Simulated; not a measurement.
Theory: DFT PBE, scalar-relativistic, plane waves, PAW. Several structures of Ti2AlN3 were relaxed, and the powder pattern of one of them was computed from 10° to 70° in 2θ (λ = 1.5406 Å; lines under 1 % are left out).

Cu Kα1 powder pattern (kinematic, no thermal factors).
```csv
2θ (°),relative intensity
11.11,10
22.33,2
32.37,3
33.77,33
34.32,100
39.68,28
47.48,2
57.00,30
57.73,28
67.92,11
68.58,21
68.91,11
```

Question: Which structure gives it?
A. Space group P3m1 (No. 156), trigonal, a = 3.191 Å, c = 7.955 Å. Ti on its first site has 4 N at 1.99 Å; Al is surrounded by 4 N at 1.93 Å; N on its first site is surrounded by 1 Al at 1.93 Å and 3 Ti at 1.99 Å; 3 more sites not described.
B. Space group I4/mmm (No. 139), tetragonal, a = 2.945 Å, c = 12.820 Å. Ti is surrounded by 6 N at 2.09–2.19 Å, 8 Ti at 2.91–2.95 Å and 4 Al at 3.02 Å; around Al lie 6 N at 2.05–2.08 Å, 4 Al at 2.95 Å and 8 Ti at 3.02 Å; N on a site of symmetry 4mm has 1 Al at 2.05 Å and 5 Ti at 2.09–2.17 Å; 1 more site not described.
C. Space group Immm (No. 71), orthorhombic, a = 2.942 Å, b = 4.206 Å, c = 8.976 Å. Around Ti lie 6 N at 2.10–2.17 Å, 7 Ti at 2.94–2.99 Å and 5 Al at 2.97–2.99 Å; around Al lie 6 N at 2.02–2.10 Å, 2 Al at 2.94 Å and 10 Ti at 2.97–2.99 Å; N on a site of symmetry mmm is surrounded by 4 Ti at 2.10 Å and 2 Al at 2.10 Å; 1 more site not described.
D. Space group P-3m1 (No. 164), trigonal, a = 2.961 Å, c = 7.313 Å. Around Ti lie 6 N at 2.08–2.17 Å, 9 Ti at 2.91–2.96 Å and 3 Al at 3.01 Å; Al is surrounded by 6 N at 2.05 Å, 6 Al at 2.96 Å and 6 Ti at 3.01 Å; around N on a site of symmetry -3m lie 6 Ti at 2.08 Å; 1 more site not described.

Answer: A. Its strongest line, at 2θ = 34.32°, has d = λ/(2 sin θ) = 2.611 Å and is the (1 0 1) reflection of the conventional P3m1 cell with a = 3.191 Å, c = 7.955 Å. The others have their strongest lines at 43.4° (B); 43.1° (C); 43.1° (D).

The cells needn't be stable.
